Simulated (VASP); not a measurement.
# B16As15 (a cell with a defect) in VASP: notebook, part 3 of 3

VASP 6.6.1.

### Step 5. Relaxation of the atoms, PBE

INCAR

```
SYSTEM = B16As15
PREC = Accurate
ENCUT = 520
EDIFF = 1E-6
ISMEAR = -1
SIGMA = 0.01
LREAL = Auto
LASPH = .True.
NELM = 100
ALGO = Fast
ISIF = 2
LWAVE = .False.
LCHARG = .False.
GGA = PE
IBRION = 2
NSW = 100
EDIFFG = -0.03
```

KPOINTS

```
Automatic mesh
0
Gamma
  1 1 1
  0.25 0.25 0.25
```

POSCAR

```
B16As15
1.0
   -4.8093418000      4.8093418000     -4.8093418000
    4.8093418000      4.8093418000      4.8093418000
    4.8093418000     -4.8093418000     -4.8093418000
B As
16 15
Direct
    0.0000000000      0.0000000000      0.7500000000
    0.0000000000      0.2500000000      0.5000000000
    0.0000000000      0.5000000000      0.2500000000
    0.0000000000      0.7500000000      0.0000000000
    0.2500000000      0.0000000000      0.5000000000
    0.2500000000      0.2500000000      0.2500000000
    0.2500000000      0.5000000000      0.0000000000
    0.2500000000      0.7500000000      0.7500000000
    0.5000000000      0.0000000000      0.2500000000
    0.5000000000      0.2500000000      0.0000000000
    0.5000000000      0.5000000000      0.7500000000
    0.5000000000      0.7500000000      0.5000000000
    0.7500000000      0.0000000000      0.0000000000
    0.7500000000      0.2500000000      0.7500000000
    0.7500000000      0.5000000000      0.5000000000
    0.7500000000      0.7500000000      0.2500000000
    0.0000000000      0.0000000000      0.0000000000
    0.0000000000      0.2500000000      0.7500000000
    0.0000000000      0.5000000000      0.5000000000
    0.0000000000      0.7500000000      0.2500000000
    0.2500000000      0.0000000000      0.7500000000
    0.2500000000      0.2500000000      0.5000000000
    0.2500000000      0.5000000000      0.2500000000
    0.2500000000      0.7500000000      0.0000000000
    0.5000000000      0.0000000000      0.5000000000
    0.5000000000      0.2500000000      0.2500000000
    0.5000000000      0.5000000000      0.0000000000
    0.5000000000      0.7500000000      0.7500000000
    0.7500000000      0.0000000000      0.2500000000
    0.7500000000      0.2500000000      0.0000000000
    0.7500000000      0.7500000000      0.5000000000
```

The run is started by

```bash
> cat potpaw_PBE.64/B/POTCAR potpaw_PBE.64/As/POTCAR > POTCAR
> mpirun -np 1 vasp_std > vasp.out
```

Run time: 10 min. Hardware: 1 thread of Intel Xeon Platinum 8488C (Sapphire Rapids), shared host; peak memory 0.62 GiB.

The run converged. Its results:

| Quantity | Value |
| --- | --- |
| Free energy | -170.6575 eV |
| Energy gained by relaxing | 9.8 meV/atom |
| Ionic steps | 10 |
| Pressure after relaxing | 0.1 GPa |
| Largest force after relaxing | 0.014 eV/Å |
| Band gap on the k mesh | none (metal or under the smearing width) |

Forces on the atoms (eV/Å):
```
B   -0.002 -0.014 -0.002
B    0.014 -0.002  0.002
B   -0.002  0.002  0.014
B    0.002  0.002 -0.002
B    0.002  0.014 -0.002
B    0.002  0.002 -0.014
B    0.002 -0.002  0.014
B    0.002 -0.014  0.002
B    0.014  0.002 -0.002
B   -0.002  0.014  0.002
B    0.002 -0.002  0.002
B   -0.002 -0.002 -0.014
B   -0.014 -0.002 -0.002
B   -0.002 -0.002 -0.002
B   -0.002  0.002  0.002
B   -0.014  0.002  0.002
As   0.004  0.004 -0.008
As  -0.004 -0.008 -0.004
As  -0.004  0.004  0.008
As   0.004  0.008 -0.004
As   0.000  0.000  0.000
As   0.008 -0.004  0.004
As   0.000  0.000  0.000
As   0.008  0.004 -0.004
As  -0.004 -0.004 -0.008
As  -0.004  0.008  0.004
As   0.004 -0.004  0.008
As   0.004 -0.008  0.004
As   0.000  0.000  0.000
As  -0.008 -0.004 -0.004
As  -0.008  0.004  0.004
```

The path:
| step | energy change (eV) | largest force (eV/Å) | pressure (GPa) |
| --- | --- | --- | --- |
| 1 | 0.0000 | 0.8130 | -0.99 |
| 2 | -0.2009 | 0.4348 | -0.78 |
| 3 | -0.2051 | 0.3690 | -0.72 |
| 4 | -0.2446 | 0.2512 | -0.54 |
| 5 | -0.2569 | 0.2155 | -0.38 |
| 6 | -0.2869 | 0.1076 | -0.24 |
| 7 | -0.2988 | 0.0870 | -0.05 |
| 8 | -0.3041 | 0.0310 | 0.03 |
| 9 | -0.3044 | 0.0307 | 0.05 |
| 10 | -0.3051 | 0.0139 | 0.07 |

Final structure:
```
B As
1.0
    -4.80934    4.80934   -4.80934
     4.80934    4.80934    4.80934
     4.80934   -4.80934   -4.80934
B As
16 15
Cartesian
  8.4127 1.2045 1.1986
  -1.2045 3.6033 -6.0080
  3.6033 1.2060 1.2002
  3.6961 3.6961 3.5180
  1.2060 -1.2045 -3.6107
  1.2060 1.2060 -1.2002
  1.2060 3.6033 1.2002
  6.0154 1.2045 -1.1986
  -1.2045 1.2060 -3.6107
  3.6033 -1.2045 -6.0080
  3.6961 1.1133 -3.5180
  3.6033 3.6033 -1.2002
  1.2045 8.4127 1.1986
  1.1133 1.1133 -6.1007
  1.1133 3.6961 -3.5180
  1.2045 6.0154 -1.1986
  4.7997 4.7997 -4.8013
  0.0097 2.4127 -7.2043
  0.0097 4.7997 -4.8174
  -0.0097 7.2060 -2.3950
  2.4047 -2.4047 -4.8093
  2.3966 0.0097 -2.4144
  2.4047 2.4047 0.0000
  7.2060 -0.0097 -2.3950
  0.0097 0.0097 -4.8013
  0.0097 2.3966 -2.4144
  4.7997 0.0097 -4.8174
  4.7997 2.4127 -2.4144
  -2.4047 2.4047 -4.8093
  2.4127 0.0097 -7.2043
  2.4127 4.7997 -2.4144
```

Levels at points of the mesh, in eV from the Fermi level:
| k point | band 59 | band 60 | band 61 | band 62 | band 63 | band 64 |
| --- | --- | --- | --- | --- | --- | --- |
| (0.25, 0.25, 0.25) | -2.28 | -2.28 | -1.98 | 0.02 | 0.02 | 0.02 |
